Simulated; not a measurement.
input.yaml

```yaml
crystal:
  lattice:
    - [4.457857647, 0.0, 0.0]
    - [0.0, 4.457857647, 0.0]
    - [0.0, 0.0, 4.457857647]
  atoms:
    - { symbol: Co, position: [0.0, 0.0, 0.0], spin: 1.7 }
    - { symbol: Co, position: [0.5, 0.5, 0.5], spin: 1.7 }
    - { symbol: Co, position: [0.25, 0.0, 0.5], spin: 1.7 }
    - { symbol: Co, position: [0.75, 0.0, 0.5], spin: 1.7 }
    - { symbol: Co, position: [0.5, 0.25, 0.0], spin: 1.7 }
    - { symbol: Co, position: [0.5, 0.75, 0.0], spin: 1.7 }
    - { symbol: Co, position: [0.0, 0.5, 0.25], spin: 1.7 }
    - { symbol: Co, position: [0.0, 0.5, 0.75], spin: 1.7 }
hamiltonian:
  xc: rpbe
  pseudopotentials:
    kind: paw
    paw:
      Co: "pseudopotentials/Co.paw"
basis:
  ecutwfc: 420
  fft_grid_basis: typed
kpoints:
  mp_grid: { grid: [6, 6, 6], shift: [0, 0, 0] }
magnetization:
  spin_polarized: true
scf:
  occupations: { method: fermi_dirac, width: 0.05 }
relax:
  max_steps: 60
  f_tol: 0.01
  cell: {}
output:
  write_density: true
  write_potential: true
  elf: true
  volumetric_format: npy
```

Output

```
Engine: dft, aarch64-unknown-linux-gnu
Pseudopotentials: kind: paw
Pseudopotential: Co, paw, valence charge 17, recommended cutoff 420 eV (normal) 
Functional definition: RPBE
  parameter kappa = 0.804
  parameter beta = 0.06672455060314922
  exchange = rpbe_x(kappa = kappa, mu = beta*pi^2/3)
  correlation = pbe_c(beta = beta)
Crystal: 8 atoms, lattice volume = 88.589 Å³
Basis set: ecut = 420 eV, 1743 PW (Γ), exchange–correlation on 60×60×60 points (8 copies of the dense FFT grid, shifted against one another)
Bands: 90, of which v1, the nominal top of the filled ones, is band 68 counted from 1 (67 counted from 0)
Symmetry: 48 space group operations
Space group: Pm-3n (ITA 223), of the structure as read, at distance tolerance 4.5e-5 Å
Magnetic group: BNS 223.104 (UNI 1606), of the structure as read, at distance tolerance 4.5e-5 Å
k-points: 20 of 216
Non-local potential: Co, projectors of the file, l = 0: 3, l = 1: 2, l = 2: 3, l = 3: 1
PAW form: soft (Blöchl's): semilocal exchange-correlation on the pseudo side does not see the compensation charge
PAW frozen core: Co, regenerated for the run's functional, and the local potential with it (the file was generated under x = pbe(κ = 0.804, μ = 0.2195149727645171), c = pbe(β = 0.06672455060314922))
PAW one-centre angular grid: Co, 590 points (default); XC on 64 Gauss nodes
Initial density: superposition of atomic densities (chi_scale 0.1, normalization cell)
Starting moments: Σ|m| = 13.6 μB on 8 of 8 sites
Initial wavefunctions: pseudopotential atomic-orbital guess
Functional: x = rpbe, c = pbe(β = 0.06672455060314922)
SCF iter   1: F=—  HF=-41043.677374 eV  |F-HF|=—  |Δ(HF+E_count)|=         —  Δρ=1.05e-1 (↑1.42e-2 ↓1.05e-1)  dr2=6.90e0  dr2_m=1.82e0  M=13.902 μB ∫|m|=14.321 μB  β_m=0.30  ethr=3.10e-3  ⟨swp⟩=4.9  Hψ=11186  notcnv=0  defer=94
Mixer restart at iter 1: flushing history
spin=Collinear: Kerker preconditioning applied to the charge; magnetization (m = ρ↑ − ρ↓) channel mixes plain (no charge-response kernel on spin).
SCF iter   2: F=—  HF=-41042.077677 eV  |F-HF|=—  |Δ(HF+E_count)|=    1.60e0  Δρ=5.27e-2 (↑3.14e-2 ↓5.27e-2)  dr2=5.14e-1  dr2_m=1.36e0  M=14.022 μB ∫|m|=14.628 μB  β_m=0.42  ethr=3.10e-3  ⟨swp⟩=2.5  Hψ=5727  notcnv=0  defer=321
SCF iter   3: F=—  HF=-41045.423011 eV  |F-HF|=—  |Δ(HF+E_count)|=    3.35e0  Δρ=2.85e-2 (↑2.85e-2 ↓1.86e-2)  dr2=9.02e-2  dr2_m=4.25e-1  M=13.991 μB ∫|m|=14.879 μB  β_m=0.64  ethr=3.78e-4  ⟨swp⟩=2.0  Hψ=5390  notcnv=0  defer=321
SCF iter   4: F=—  HF=-41047.479794 eV  |F-HF|=—  |Δ(HF+E_count)|=         —  Δρ=1.74e-2 (↑1.74e-2 ↓7.26e-3)  dr2=3.36e-1  dr2_m=2.29e-2  M=13.867 μB ∫|m|=15.061 μB  β_m=0.64  ethr=6.63e-5  ⟨swp⟩=2.5  Hψ=7090  notcnv=0  defer=324
...
  k-point 1 ↑: bands = ["-78.6778", "-78.6640", "-78.6605", "-78.6113", "-78.6072", "-78.6072", "-78.5073", "-78.5042", "-42.0740", "-42.0630", "-42.0295", "-41.9050", "-41.9050", "-41.8959", "-41.8430", "-41.8430", "-41.8321", "-41.7994", "-41.7967", "-41.7967", "-41.7852", "-41.7852", "-41.7832", "-41.6812", "-41.6660", "-41.6660", "-41.6617", "-41.6552", "-41.6552", "-41.6426", "-41.6186", "-41.6186", "9.1599", "12.4976", "12.7570", "12.9394", "13.3901", "13.3901", "13.6421", "13.7289", "13.8432", "13.8432", "13.8728", "13.9033", "14.1052", "14.1052", "14.2504", "14.3773", "14.7357", "14.7412", "14.7629", "14.8885", "14.8885", "14.9617", "15.3475", "15.3516", "15.3516", "15.6741", "15.7811", "15.7811", "15.7991", "16.0576", "16.0576", "16.0962", "16.1153", "16.1646", "16.4558", "16.6237", "16.6480", "16.6480", "16.7284", "16.7284", "16.7551", "17.6023", "18.7975", "18.7975", "20.1592", "20.3290", "21.8814", "24.1971", "24.1971", "24.2583", "25.0503", "26.8185", "27.1396", "27.1396", "27.1847", "29.1175", "29.1175", "29.4793"]
  k-point 2 ↑: bands = ["-78.6733", "-78.6659", "-78.6515", "-78.6225", "-78.6072", "-78.6072", "-78.5069", "-78.5051", "-42.0740", "-42.0649", "-41.9552", "-41.9013", "-41.9013", "-41.8676", "-41.8506", "-41.8506", "-41.8255", "-41.7977", "-41.7977", "-41.7960", "-41.7866", "-41.7862", "-41.7862", "-41.7416", "-41.6785", "-41.6745", "-41.6617", "-41.6617", "-41.6520", "-41.6520", "-41.6202", "-41.6202", "9.8031", "11.8702", "12.6822", "12.8947", "13.3807", "13.3807", "13.5483", "13.7016", "13.7016", "13.7682", "13.9509", "13.9571", "14.1437", "14.2400", "14.2400", "14.4680", "14.7845", "14.8237", "14.9030", "14.9447", "14.9447", "15.0997", "15.2055", "15.2055", "15.3601", "15.5405", "15.6793", "15.6793", "15.7812", "16.0019", "16.0284", "16.2021", "16.2310", "16.2310", "16.5032", "16.5241", "16.5241", "16.6541", "16.6809", "16.7475", "17.0157", "17.0157", "19.1490", "19.1490", "20.0217", "20.1817", "22.6320", "22.6320", "22.9979", "23.1661", "25.5213", "27.3877", "27.6389", "27.6389", "27.9071", "29.5265", "29.8086", "29.8086"]
  k-point 19 ↓: bands = ["-76.3954", "-76.3954", "-76.3954", "-76.3954", "-76.3954", "-76.3954", "-76.3361", "-76.3361", "-39.7126", "-39.7126", "-39.7126", "-39.7126", "-39.7126", "-39.7126", "-39.6404", "-39.6404", "-39.6072", "-39.6072", "-39.6072", "-39.6072", "-39.6072", "-39.6072", "-39.5772", "-39.5772", "-39.5772", "-39.5772", "-39.5235", "-39.5235", "-39.5235", "-39.5235", "-39.5235", "-39.5235", "13.5271", "13.5271", "13.5271", "13.5271", "13.5271", "13.5271", "13.6000", "13.6000", "15.5233", "15.5233", "15.5233", "15.5233", "15.9991", "15.9991", "15.9991", "15.9991", "15.9991", "15.9991", "16.1582", "16.1582", "16.1582", "16.1582", "16.1582", "16.1582", "17.7324", "17.7324", "17.7324", "17.7324", "17.7324", "17.7324", "18.4632", "18.4632", "18.4632", "18.4632", "18.4632", "18.4632", "18.6593", "18.6593", "18.6593", "18.6593", "19.2535", "19.2535", "19.2535", "19.2535", "19.2535", "19.2535", "19.4248", "19.4248", "31.8797", "31.8797", "31.8797", "31.8797", "31.8797", "31.8797", "32.0227", "32.0227", "32.0227", "32.0227"]
--- Relaxed structure (5 steps of the walk, 5 accepted, 2 SCFs on fresh bases) ---
  F+E_penalty+E_count = -41047.64297269 eV   max|allowed force component| = 7.273e-17 eV/Å   (the final SCF, on the basis selected at the relaxed cell)
  cell:  # Å, volume = 91.7506 Å³
    - [4.510274410128743, -3.8317981185204374e-34, -2.2669800387058083e-34]
    - [-3.8317981185204374e-34, 4.510274410128743, 0.0]
    - [3.009265538105056e-35, 0.0, 4.510274410128743]
  atoms:
    - { symbol: Co, position: [-7.668820559247955e-35, -3.5039622362018626e-35, 8.49434736436047e-36] }
    - { symbol: Co, position: [0.5, 0.5, 0.5] }
    - { symbol: Co, position: [0.25, 4.304086864283127e-35, 0.5] }
    - { symbol: Co, position: [0.75, 2.503960270511372e-35, 0.5] }
    - { symbol: Co, position: [0.5, 0.25, -1.1813330771627144e-36] }
    - { symbol: Co, position: [0.5, 0.75, 6.019173297924309e-36] }
    - { symbol: Co, position: [2.3893867834517285e-35, 0.5, 0.25] }
    - { symbol: Co, position: [8.149791883521346e-35, 0.5, 0.75] }
```

Command:

```sh
dft run input.yaml --threads 4 --pin off --max-ram 8192MiB --backend cpu --events-out ev --progress --plain --runs-dir out
```

On 4 threads of Arm Neoverse V2 (shared host) this took about 49 s of wall time and 190 s of CPU time, with 0.65 GiB at the peak.
